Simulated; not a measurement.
Theory: DFT PBE, scalar-relativistic, plane waves, PAW. Settings: cutoff 420 eV, Γ-centred meshes spaced at most about 0.3 Å⁻¹, and about 0.25 Å⁻¹ or finer for metals (2π included), Gaussian smearing. No spin polarisation.

These are static total energies at zero pressure.

Compare these two cells of Ge6Pd, each relaxed at this level.

A.

```xyz
14
Lattice="4.3005 -4.2343 0.0000 4.3005 4.2343 0.0000 0.0000 0.0000 7.4364" Properties=species:S:1:pos:R:3 pbc="T T T"
Ge    4.3005   -2.9389    0.2367
Ge    4.3005   -2.9389    3.4815
Ge    4.3005    2.9389    7.1997
Ge    4.3005    2.9389    3.9549
Ge    6.2035   -1.8828    1.8591
Ge    2.3974    1.8828    5.5773
Ge    6.2035    1.8828    5.5773
Ge    2.3974   -1.8828    1.8591
Ge    5.6650    0.0000    0.0000
Ge    5.6650    0.0000    3.7182
Ge    2.9360    0.0000    0.0000
Ge    2.9360    0.0000    3.7182
Pd    4.3005   -1.4794    5.5773
Pd    4.3005    1.4794    1.8591
```

B.

```xyz
7
Lattice="4.1879 0.0000 0.0000 -2.0939 3.6268 0.0000 0.0000 0.0000 10.6078" Properties=species:S:1:pos:R:3 pbc="T T T"
Ge    0.0000    2.4179    0.7254
Ge    0.0000    2.4179    3.2582
Ge    0.0000    0.0000    4.0492
Ge    0.0000    0.0000    6.5586
Ge    2.0939    1.2089    9.8825
Ge    2.0939    1.2089    7.3496
Pd    0.0000    0.0000    0.0000
```

Problem. Which form is favoured at zero pressure, and by what margin per atom?

Solution. B is lower, by 57 meV/atom. A has space group Cmcm (No. 63), 19.3 Å³/atom and no gap on its mesh; B has space group P-3m1 (No. 164), 23.0 Å³/atom and no gap. Counting Ge atoms around Pd (those within 1.25 times the shortest such distance or 1.15 times the sum of covalent radii), A has Pd 8 and B has Pd 6. A and B both hold Ge–Ge nets. The lower one is the more open, so pressure narrows the difference. Both come from invented guesses.

Cells relaxed within their symmetry can be saddle points.
